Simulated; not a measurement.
# Se on Al(111): change of the work function, part 4 of 5

Aim: the work function of Al(111) at several coverages of Se (fcc site), and the dipole that each adsorbate carries.

Plane-wave DFT, RPBE, built-in PAW.

So far, work function, upper face (eV): step 2 (the clean slab) 3.97; step 3 (37 atoms, coverage 0.111 ML, cell 3x3) 4.15; step 4 (17 atoms, coverage 0.25 ML, cell 2x2) 4.36; step 5 (18 atoms, coverage 0.5 ML, cell 2x2) 4.39.

## 6. Adsorbate added, k-mesh 12×12×1, coverage 1 ML

System of this step: Se/Al(111). The cell holds 5 atoms: 4 Al and 1 Se. Its edges and angles: a = 2.864 Å, b = 2.864 Å, c = 26.933 Å, α = 90.0°, β = 90.0°, γ = 60.0°. Vacuum lies along c.

Another coverage, to see how the dipoles act on each other as their distance changes.

input.yaml reads:

```yaml
crystal:
  lattice:
    - [2.8637824638, 0.0, 0.0]
    - [1.4318912319, 2.4801083646, 0.0]
    - [0.0, 0.0, 26.9331166961]
  atoms:
    - { symbol: Al, position: [0.0, 0.0, 0.3341611037] }
    - { symbol: Al, position: [0.3333333333, 0.3333333333, 0.4209787051] }
    - { symbol: Al, position: [0.6666666667, 0.6666666667, 0.5069880807] }
    - { symbol: Al, position: [0.0, 0.0, 0.5947130414] }
    - { symbol: Se, position: [0.3333333333, 0.3333333333, 0.6658388963] }
kpoints:
  mp_grid: { grid: [12, 12, 1] }
hamiltonian:
  xc: rpbe
scf:
  occupations: { method: fermi_dirac, width: 0.1 }
  convergence: { dr2_threshold: 1.0e-08 }
efield:
  axis: 3
  dipole_correction: true
  ramp_position: 0.97
  ramp_width: 0.06
relax:
  f_tol: 0.02
  max_steps: 60
  constraints: [{ sites: [0, 1] }]
output:
  bader: true
  write_potential: true
  write_density: true
  volumetric_format: npy
```

The run is started by

```bash
$ dft run input.yaml --threads 4 --pin off --max-ram 6144MiB --backend cpu --events-out ev --progress --plain --runs-dir out
```

Numbers of over 12 decimals in the logs are rounded to 6 here.

Log:

```text
[...]
Crystal: 5 atoms, lattice volume = 191.292 Å³
Basis set: ecut = 420 eV, 3751 PW (Γ), exchange–correlation on 40×40×384 points (8 copies of the dense FFT grid, shifted against one another)
Bands: 19, of which v1, the nominal top of the filled ones, is band 14 counted from 1 (13 counted from 0)
Symmetry: 6 space group operations
[...]
- { symbol: Al, position: [0.666667, 0.666667, 0.508815] }
[...]
- { symbol: Se, position: [0.333333, 0.333333, 0.684271] }
--- Bader charges: 5 sites ---
  site symbol  charge [e]  shift [e]
     0     Al      0.0268     0.0000
     1     Al     -0.0199     0.0000
     2     Al      0.0513     0.0000
     3     Al      0.3805     0.0011
     4     Se     -0.4388     0.0011
  estimated error of the sums over rays = 5.1e-4 e
[key lines of the parts left out:]
SCF converged after 8 iterations
Free energy (F): -7636.063602 eV
Fermi energy:    1.709142 eV
Dipole field:    D = -0.016591 V/Å  (p = -0.017539 e·Å, saw-weighted, corrected)
Work function:   Φ+ = 4.4723 eV   Φ− = 4.0254 eV
```

Elapsed: 15 s, on 4 threads of Arm Neoverse V2, shared host; peak memory 0.51 GiB.

Relaxation path:

```tsv
step	energy less that of the first step (eV)	largest force component (eV/Å)
1	0.0000	1.0672
2	-0.0724	0.5281
3	-0.1318	0.1914
4	-0.1510	0.0522
5	-0.1534	0.0188
```

The run keeps the 6 symmetry operations that it works with, so distortions that break them were not tested.

The atoms that moved most (Å):

```tsv
atom	dx	dy	dz	length
Se5	0.000	0.000	0.496	0.496
Al3	0.000	0.000	0.049	0.049
Al4	0.000	0.000	0.048	0.048
```

The relaxed structure:

```cif
data_structure
_symmetry_space_group_name_H-M 'P 1'
_symmetry_Int_Tables_number 1
_cell_length_a 2.8638
_cell_length_b 2.8638
_cell_length_c 26.9331
_cell_angle_alpha 90.000
_cell_angle_beta 90.000
_cell_angle_gamma 60.000
_cell_volume 191.29
loop_
_atom_site_label
_atom_site_type_symbol
_atom_site_fract_x
_atom_site_fract_y
_atom_site_fract_z
_atom_site_occupancy
Al1 Al 0.00000 0.00000 0.33416 1
Al2 Al 0.33333 0.33333 0.42098 1
Al3 Al 0.66667 0.66667 0.50881 1
Al4 Al 0.00000 0.00000 0.59650 1
Se5 Se 0.33333 0.33333 0.68427 1
```

Running mean over 2.338 Å of the planar mean; the ramp of the sawtooth is left out. The electron's electrostatic potential energy less the Fermi level by z:

```tsv
z (Å)	electron's electrostatic potential energy less the Fermi level (eV)
4	4.02
5	4.02
6	3.94
7	2.95
8	-1.33
9	-4.37
10	-4.55
11	-4.56
12	-4.47
13	-4.45
14	-4.54
15	-4.53
16	-4.78
17	-4.93
18	-5.14
19	-3.41
20	1.81
21	4.31
22	4.46
23	4.47
```

The relaxation took 5 steps and lowered the energy by 0.15 eV; the largest force on the free atoms ends at 0.019 eV/Å.

The covered face has 4.47 eV, +0.51 eV against the clean one; the bare back face has moved by +0.05 eV, a measure of how thin the slab is.

## 7. Work function against coverage

This step: plane-wave DFT, RPBE, built-in PAW; work function against coverage.

The runs are now put side by side.

Numbers from this step:

```yaml
work_function_of_the_clean_face: 3.966 eV
largest_change_of_the_work_function: 0.5064 eV
```

Work function of the covered face against coverage:

```tsv
coverage (adsorbates/nm²)	work function of the covered face (eV)
0.00	3.97
1.56	4.15
3.52	4.36
7.04	4.39
14.08	4.47
```

The dipole per adsorbate comes from the change of the cell's dipole. Coverage, by row:

```tsv
coverage (1/nm²)	coverage (ML)	work function (eV)	change (eV)	dipole per adsorbate, positive end outwards (debye)	mean height of the added atoms over the highest substrate atom (Å)
1.564	0.1111	4.147	0.1816	-0.31	1.811
3.52	0.25	4.363	0.3972	-0.305	1.83
7.04	0.5	4.388	0.4217	-0.148	1.952
14.08	1	4.472	0.5064	-0.085	2.364
```

## 8. The slab at 0.25 ML, atoms frozen

This step: plane-wave DFT, RPBE, built-in PAW.

System of this step: Se/Al(111). The cell holds 17 atoms: 16 Al and 1 Se. Its edges and angles: a = 5.728 Å, b = 5.728 Å, c = 26.933 Å, α = 90.0°, β = 90.0°, γ = 60.0°. Vacuum lies along c.

To see where the charge goes, the covered slab, the bare substrate and the adsorbate layer are each run at the same frozen positions and on the same grid.

input.yaml reads:

```yaml
crystal:
  lattice:
    - [5.7275649276, 0.0, 0.0]
    - [2.8637824638, 4.9602167292, 0.0]
    - [0.0, 0.0, 26.9331166961]
  atoms:
    - { symbol: Al, position: [0.0, 0.0, 0.3341611037] }
    - { symbol: Al, position: [0.1666666667, 0.1666666667, 0.4209787051] }
    - { symbol: Al, position: [0.3308224889, 0.3308224889, 0.5083096387] }
    - { symbol: Al, position: [-0.0072783536, -0.0072783536, 0.5961172329] }
    - { symbol: Al, position: [0.0, 0.5, 0.3341611037] }
    - { symbol: Al, position: [0.1666666667, 0.6666666667, 0.4209787051] }
    - { symbol: Al, position: [0.3308224889, 0.8383550221, 0.5083096387] }
    - { symbol: Al, position: [-0.0072783536, 0.5145567071, 0.5961172329] }
    - { symbol: Al, position: [0.5, 0.0, 0.3341611037] }
    - { symbol: Al, position: [0.6666666667, 0.1666666667, 0.4209787051] }
    - { symbol: Al, position: [0.8383550221, 0.3308224889, 0.5083096387] }
    - { symbol: Al, position: [0.5145567071, -0.0072783536, 0.5961172329] }
    - { symbol: Al, position: [0.5, 0.5, 0.3341611037] }
    - { symbol: Al, position: [0.6666666667, 0.6666666667, 0.4209787051] }
    - { symbol: Al, position: [0.8333333333, 0.8333333333, 0.5039602002] }
    - { symbol: Al, position: [0.5, 0.5, 0.5897019946] }
    - { symbol: Se, position: [0.1666666667, 0.1666666667, 0.6640710052] }
kpoints:
  mp_grid: { grid: [6, 6, 1] }
hamiltonian:
  xc: rpbe
scf:
  occupations: { method: fermi_dirac, width: 0.1 }
  convergence: { dr2_threshold: 1.0e-08 }
efield:
  axis: 3
  dipole_correction: true
  ramp_position: 0.97
  ramp_width: 0.06
output:
  write_potential: true
  write_density: true
  volumetric_format: npy
```

Log:

```text
[...]
Crystal: 17 atoms, lattice volume = 765.169 Å³
Basis set: ecut = 420 eV, 15067 PW (Γ)
Bands: 49, of which v1, the nominal top of the filled ones, is band 32 counted from 1 (31 counted from 0)
Symmetry: 6 space group operations
[...]
k-points: 7 of 36 (time reversal used)
[...]
SCF iter   1: F=—  HF=-14121.341598 eV  |F-HF|=—  |Δ(HF+E_count)|=         —  Δρ=2.01e-3  dr2=3.62e-1  ethr=1.77e-3  p=-0.116 e·Å  D=-2.75e-2 V/Å  ΔV_dip=0.74 eV  dr2_dipole=1.02e-1  V_vac-E_F(+/−)=4.59/3.85 eV  ⟨swp⟩=15.7  Hψ=2237  notcnv=0  defer=1
[...]
SCF iter   8: F=-14121.318918 eV  HF=-14121.318918 eV  |F-HF|=2.42e-9  |Δ(HF+E_count)|=   9.06e-8  Δρ=5.05e-7  dr2=3.83e-9  ethr=1.56e-11  p=-0.063 e·Å  D=-1.48e-2 V/Å  ΔV_dip=0.40 eV  dr2_dipole=1.57e-10  V_vac-E_F(+/−)=4.36/3.96 eV  ⟨swp⟩=19.7  Hψ=1579  notcnv=0
SCF 1 converged in 8 iterations: F = -14121.318918 eV  dr2 = 3.83e-9
[...]
SCF converged after 8 iterations
Free energy (F): -14121.318918 eV
[...]
Internal energy: -14121.085770 eV  (E = F + TS)
E sigma→0 (E₀):  -14121.202344 eV
Entropy (-TS):   -0.233148 eV (-13.715 meV/atom)
Fermi energy:    0.500730 eV
Dipole field:    D = -0.014839 V/Å  (p = -0.062750 e·Å, saw-weighted, corrected)
Work function:   Φ+ = 4.3629 eV   Φ− = 3.9632 eV
[...]
--- Band table (eV; the first three rows and the last of 7) ---
  k-point 0: bands = [... 28 lower, -1.6259, -1.0361, -1.0361, -0.5121, 0.1471, 0.4058, 0.5137, 0.5137, ... 13 higher]
  k-point 1: bands = [... 28 lower, -1.2048, -0.6501, -0.6428, -0.2607, 0.1596, 0.3849, 0.4077, 0.8249, ... 13 higher]
  k-point 2: bands = [... 28 lower, -0.3978, -0.1267, 0.1073, 0.5775, 0.7876, 0.8689, 1.0704, 1.3592, ... 13 higher]
  k-point 6: bands = [... 28 lower, -0.4723, -0.4451, 0.0117, 1.0030, 1.0560, 1.9184, 1.9619, 2.3429, ... 13 higher]
```

Elapsed: 10 s, on 4 threads; peak memory 1.3 GiB.

In the SCF lines HF is the Harris–Foulkes energy and dr2 the Hartree energy of the density residual, in eV; the loop may stop once dr2 is under the threshold and the program's other checks hold. Hψ counts applications of the Hamiltonian.

This step gave:

- energy at zero smearing: -14121.2023 eV
- work function, upper face: 4.363 eV
- work function, lower face: 3.963 eV
- dipole along the normal: -0.06275 e·Å
- step between the vacuum levels: 0.3997 eV

The work function of the upper face is 4.36 eV.

## 9. The substrate of the 0.25 ML cell alone

System of this step: Se/Al(111), substrate alone, atoms held. The cell holds 16 atoms: 16 Al. Cell: a = 5.728 Å, b = 5.728 Å, c = 26.933 Å, α = 90.0°, β = 90.0°, γ = 60.0°. Vacuum lies along c.

The second part, atoms unmoved.

Edit input.yaml of step 8 so:

```diff
@@ -22,3 +22,2 @@
     - { symbol: Al, position: [0.5, 0.5, 0.5897019946] }
-    - { symbol: Se, position: [0.1666666667, 0.1666666667, 0.6640710052] }
 kpoints:
```

Log:

```text
[...]
Crystal: 16 atoms, lattice volume = 765.169 Å³
Basis set: ecut = 420 eV, 15067 PW (Γ)
Bands: 40, of which v1, the nominal top of the filled ones, is band 24 counted from 1 (23 counted from 0)
Symmetry: 6 space group operations
[...]
k-points: 7 of 36 (time reversal used)
[...]
SCF iter   1: F=—  HF=-8644.357233 eV  |F-HF|=—  |Δ(HF+E_count)|=         —  Δρ=1.64e-3  dr2=1.29e-1  ethr=1.77e-3  p=0.002 e·Å  D=4.07e-4 V/Å  ΔV_dip=-0.01 eV  dr2_dipole=2.41e-4  V_vac-E_F(+/−)=3.85/3.86 eV  ⟨swp⟩=13.1  Hψ=1937  notcnv=0  defer=1
[...]
SCF iter   8: F=-8644.344173 eV  HF=-8644.344173 eV  |F-HF|=4.44e-10  |Δ(HF+E_count)|=   4.70e-9  Δρ=2.13e-7  dr2=1.10e-9  ethr=2.08e-11  p=0.000 e·Å  D=8.34e-5 V/Å  ΔV_dip=-0.00 eV  dr2_dipole=1.25e-14  V_vac-E_F(+/−)=3.97/3.97 eV  ⟨swp⟩=20.0  Hψ=1108  notcnv=0
SCF 1 converged in 8 iterations: F = -8644.344173 eV  dr2 = 1.10e-9
[...]
SCF converged after 8 iterations
Free energy (F): -8644.344173 eV
[...]
Internal energy: -8644.097813 eV  (E = F + TS)
E sigma→0 (E₀):  -8644.220993 eV
Entropy (-TS):   -0.246360 eV (-15.397 meV/atom)
Fermi energy:    0.226213 eV
Dipole field:    D = 0.000083 V/Å  (p = 0.000352 e·Å, saw-weighted, corrected)
Work function:   Φ+ = 3.9680 eV   Φ− = 3.9703 eV
[...]
--- Band table (eV; the first three rows and the last of 7) ---
  k-point 0: bands = [... 20 lower, -1.7268, -1.7268, -1.5865, -0.2768, 0.1321, 0.1500, 0.1500, 0.3011, ... 12 higher]
  k-point 1: bands = [... 20 lower, -1.1924, -0.9581, -0.8733, -0.4822, -0.4166, -0.1113, 0.1053, 0.7809, ... 12 higher]
  k-point 2: bands = [... 20 lower, -0.7478, -0.6758, -0.1146, 0.3340, 0.5120, 0.5164, 0.8704, 1.1233, ... 12 higher]
  k-point 6: bands = [... 20 lower, -1.2417, -0.3955, -0.3951, 0.6503, 1.3694, 1.4316, 1.5321, 2.1358, ... 12 higher]
```

Elapsed: 7.7 s, on 4 threads; peak memory 1.1 GiB; 29 s of CPU time.

This step gave:

| Property | Result |
| --- | --- |
| energy at zero smearing | -8644.2210 eV |
| work function, upper face | 3.968 eV |
| dipole along the normal | 3.52e-4 e·Å |

The work function of the upper face is 3.97 eV.

## 10. The adsorbate layer of the 0.25 ML cell alone

System of this step: Se/Al(111), adsorbate layer alone, atoms held. The cell holds 1 atom: 1 Se. Cell: a = 5.728 Å, b = 5.728 Å, c = 26.933 Å, α = 90.0°, β = 90.0°, γ = 60.0°. Vacuum lies along c.

The third part; a free layer of atoms may carry a moment, so spin is on.

input.yaml, the sections that differ from step 9:

```yaml
crystal:
  lattice:
    - [5.7275649276, 0.0, 0.0]
    - [2.8637824638, 4.9602167292, 0.0]
    - [0.0, 0.0, 26.9331166961]
  atoms:
    - { symbol: Se, position: [0.1666666667, 0.1666666667, 0.6640710052], spin: 1.0 }
magnetization:
  spin_polarized: true
# kpoints, hamiltonian, scf, efield, output: as in step 9
```

Log:

```text
[...]
Crystal: 1 atoms, lattice volume = 765.169 Å³
Basis set: ecut = 420 eV, 15067 PW (Γ)
Bands: 13, of which v1, the nominal top of the filled ones, is band 8 counted from 1 (7 counted from 0)
Symmetry: 12 space group operations
k-points: 7 of 36
[...]
Starting moments: Σ|m| = 1 μB on 1 of 1 site
[...]
SCF iter  15: F=—  HF=-5472.951570 eV  |F-HF|=—  |Δ(HF+E_count)|=   5.40e-5  Δρ=5.49e-5 (↑1.23e-5 ↓5.49e-5)  dr2=3.57e-5  dr2_m=3.62e-6  M=2.000 μB ∫|m|=2.065 μB  β_m=1.20  ethr=1.06e-6  p=0.000 e·Å  D=9.83e-7 V/Å  ΔV_dip=-0.00 eV  dr2_dipole=1.02e-15  V_vac-E_F(+/−)=5.50/5.50 eV  ⟨swp⟩=1.9  Hψ=224  notcnv=0
[...]
spin-set hold released at iteration 15 (site moments' squared step at or under half its running peak, from the soft ceiling on): the magnetisation degrees of freedom join the quasi-Newton model from the next iteration; the mixer history was flushed
SCF iter  16: F=—  HF=-5472.951601 eV  |F-HF|=—  |Δ(HF+E_count)|=   3.11e-5  Δρ=4.61e-5 (↑1.98e-5 ↓4.61e-5)  dr2=3.71e-5  dr2_m=1.22e-6  M=2.000 μB ∫|m|=2.065 μB  β_m=1.20  ethr=2.23e-7  p=0.000 e·Å  D=9.77e-7 V/Å  ΔV_dip=-0.00 eV  dr2_dipole=1.86e-16  V_vac-E_F(+/−)=5.50/5.50 eV  ⟨swp⟩=2.0  Hψ=224  notcnv=0  κ⁻¹=1.0e0(r=1)
density mixer auto → broyden: no gap read (density of states about μ 1.75 of a free-electron gas's, 42 screened modes)
SCF iter  17: F=—  HF=-5472.951610 eV  |F-HF|=—  |Δ(HF+E_count)|=   8.64e-6  Δρ=3.45e-5 (↑2.03e-5 ↓3.45e-5)  dr2=2.61e-5  dr2_m=3.57e-7  M=2.000 μB ∫|m|=2.065 μB  β_m=1.20  ethr=2.23e-7  p=0.000 e·Å  D=9.80e-7 V/Å  ΔV_dip=-0.00 eV  dr2_dipole=5.18e-17  V_vac-E_F(+/−)=5.51/5.51 eV  ⟨swp⟩=1.6  Hψ=197  notcnv=0  κ⁻¹=5.5e-1(r=2)
[...]
SCF iter  24: F=-5472.951623 eV  HF=-5472.951623 eV  |F-HF|=7.65e-10  |Δ(HF+E_count)|=   2.59e-9  Δρ=2.04e-8 (↑1.71e-8 ↓2.04e-8)  dr2=3.54e-12  dr2_m=4.21e-13  M=2.000 μB ∫|m|=2.065 μB  ethr=1.00e-12  p=0.000 e·Å  D=9.87e-7 V/Å  ΔV_dip=-0.00 eV  dr2_dipole=7.97e-20  V_vac-E_F(+/−)=5.51/5.51 eV  ⟨swp⟩=2.8  Hψ=438  notcnv=0
SCF 1 converged in 24 iterations: F = -5472.951623 eV  dr2 = 3.54e-12
[...]
this state was not tested for a lower state beside it, because the mixer in use, unlike msr1, does not test its closes by its own steps (another_mixer; see scf.mixing.algorithm and scf.lower_state_search)
SCF converged after 24 iterations
Magnetization: 2.0000 μB (9.0000 up, 7.0000 down)
Absolute magnetization: 2.0042 μB (∫|ρ↑−ρ↓|, with the PAW one-centre terms)
[...]
Per-site moments (μB) at R_I (Å): [(1.978167, 2.362621)]
Free energy (F): -5472.951623 eV
[...]
Internal energy: -5472.803541 eV  (E = F + TS)
E sigma→0 (E₀):  -5472.877582 eV
Entropy (-TS):   -0.148082 eV (-148.082 meV/atom)
Fermi energy:    -5.096043 eV
Dipole field:    D = 0.000001 V/Å  (p = 0.000004 e·Å, saw-weighted, corrected)
Work function:   Φ+ = 5.5077 eV   Φ− = 5.5077 eV
[...]
--- Band table (eV; the first three rows and the last of 14) ---
  k-point 0 ↑: bands = [... 4 lower, -52.4176, -17.4036, -6.9603, -6.3656, -6.3656, -0.9779, 0.1018, 0.4239, ... 1 higher]
  k-point 1 ↑: bands = [... 4 lower, -52.4176, -17.4018, -6.9529, -6.4176, -6.3768, -0.7403, 0.2369, 0.5974, ... 1 higher]
  k-point 2 ↑: bands = [... 4 lower, -52.4176, -17.3983, -6.9378, -6.5159, -6.3990, -0.1195, 0.6249, 1.1113, ... 1 higher]
  k-point 6 ↓: bands = [... 4 lower, -52.2703, -15.7083, -5.1430, -5.1430, -4.8129, 1.6368, 1.6368, 1.7362, ... 1 higher]
```

Run time: 8.7 s. Hardware: 4 threads; peak memory 0.95 GiB; 33 s of CPU time.

This step gave:

- energy at zero smearing: -5472.8776 eV
- total moment: 2.000 μB
- site moments: 1.978 μB
- work function, upper face: 5.508 eV
- dipole along the normal: 4.17e-6 e·Å

Site moment by atom:

```tsv
atom	site moment (μB)
Se1	1.98
```

The free layer carries a moment of 2.0 μB a cell.

## 11. Density difference at 0.25 ML

This step: plane-wave DFT, RPBE, built-in PAW; density difference on adsorption.

The densities of the parts are taken from that of the whole and averaged over planes; the first moment of what is left gives the step in the potential.

Numbers from this step:

| Property | Result |
| --- | --- |
| largest charge moved | -0.002844 e/Å² |
| potential step from the moved charge | 0.4019 eV |

The electron density difference oscillates, so the rows of the table below give means over windows of 1 Å about each position, cut where the curve ends. Its maxima inside the range that stand out by 2 % of the span (Å: e/Å³): 8.3: 2.6e-4, 11.6: 3.7e-4, 13.6: 9.0e-4, 15.3: 0.00242, 17.1: 0.00671, 18.7: 0.00223. Its minima: 9.3: -2.4e-4, 12.6: -7.0e-4, 14.4: -9.9e-4, 16.3: -0.00635, 18.0: -0.00441.

Planar mean, whole system less its parts. Electron density difference against z; means over each step:

```tsv
z (Å)	electron density difference (e/Å³)
3	-2.1e-7
4	-1.5e-6
5	-8.6e-6
6	-3.2e-5
7	-6.1e-5
8	1.5e-4
9	-7.8e-5
10	2.6e-5
11	1.0e-4
12	-8.6e-5
13	-8.0e-5
14	-3.2e-5
15	1.0e-3
16	-0.00320
17	0.00293
18	-0.00181
19	0.00113
20	4.5e-5
21	2.6e-6
22	3.4e-7
```

Planar mean, whole system less its parts. Table of electrons moved below z by z:

```tsv
z (Å)	electrons moved below z (e/Å²)
3.0	-1.1e-7
3.5	-2.9e-7
4.0	-7.6e-7
4.5	-2.0e-6
5.0	-5.0e-6
5.5	-1.2e-5
6.0	-2.4e-5
6.5	-4.6e-5
7.0	-8.0e-5
7.5	-1.1e-4
8.0	-5.5e-5
8.5	6.5e-5
9.0	6.6e-5
9.5	-4.3e-5
10.0	-6.9e-5
10.5	8.4e-6
11.0	2.7e-5
11.5	1.2e-4
12.0	2.2e-4
12.5	-3.7e-5
13.0	-2.8e-4
13.5	-7.9e-6
14.0	2.3e-4
14.5	-1.6e-4
15.0	-2.0e-5
15.5	0.00102
16.0	1.5e-4
16.5	-0.00261
17.0	-0.00141
17.5	7.3e-4
18.0	-7.8e-4
18.5	-0.00106
19.0	-2.3e-4
19.5	-3.6e-5
20.0	-8.7e-6
20.5	-2.6e-6
21.0	-1.0e-6
21.5	-4.5e-7
22.0	-2.3e-7
```

(Continued in part 5 of 5.)

[Logs are printed without paths, hosts, clocks, repeated set-up lines and the standing remarks that a program may print on its own settings, such as how far it seeks lower states.]

[Hosts, paths, dates, database ids (printed as entryN), source tags and the programs' standing remarks are cut or masked in the printed files.]

[Maps of the electrostatic potential energy from the program leave out the sawtooth potential of an applied field or a dipole correction, so their vacuum need not be flat; planar profiles and work functions include it.]
